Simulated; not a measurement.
GdMg3 in the AuCu3-type structure

Level of theory: DFT, PBE+U (U_eff = 6 eV on Gd 4f), scalar-relativistic, collinear spin; plane waves to 420 eV with PAW datasets, 4×4×4 k-mesh, Gaussian smearing of 0.05 eV; PAW files: the program's generated set soft_2.

```xyz
4
Lattice="4.6971 0.0000 0.0000 0.0000 4.6971 0.0000 0.0000 0.0000 4.6971" Properties=species:S:1:pos:R:3 pbc="T T T"
Gd    0.0000    0.0000    0.0000
Mg    0.0000    2.3485    2.3485
Mg    2.3485    2.3485    0.0000
Mg    2.3485    0.0000    2.3485
```

The start was a prototype's sites filled with these elements. The Crystallography Open Database lists the compound in space group Fm-3m, so this is a trial structure.

Starting moments: Gd 8.1 μB on each such atom, all parallel.

The open shells were started in several ways at this geometry:
- carried from the relaxation
- from atoms, symmetry kept, no search for lower states
- from atoms, default search
- from atoms, wider search

(1) Do they end in different states?

Answer:

(1) No. All 4 end within 0.5 meV/atom, with a gap of zero (metallic), spin moments Gd 7.47; Mg 0.09 μB and occupations Gd1 up: 1.00 1.00 1.00 1.00 1.00 1.00 1.00; Gd1 down: 0.00 0.00 0.00 0.00 0.00 0.00 0.00.

No spin–orbit coupling, a notable omission for heavy elements. Site moments are of spin, integrated over atomic spheres. The k-mesh is coarse, so small energy differences aren't converged.

Run times: 5 of the runs behind this (inputs of 4 to 8 atoms) took 3 s to 3.5 min of wall time each (median 4.1 s), on 2 threads of Arm Neoverse V2. Launch command: `dft run input.yaml --threads 2 --pin off --max-ram 2662MiB --backend cpu --events-out ev --progress --plain --runs-dir out`. The hosts were shared, so the times are rough. The program was a development build.
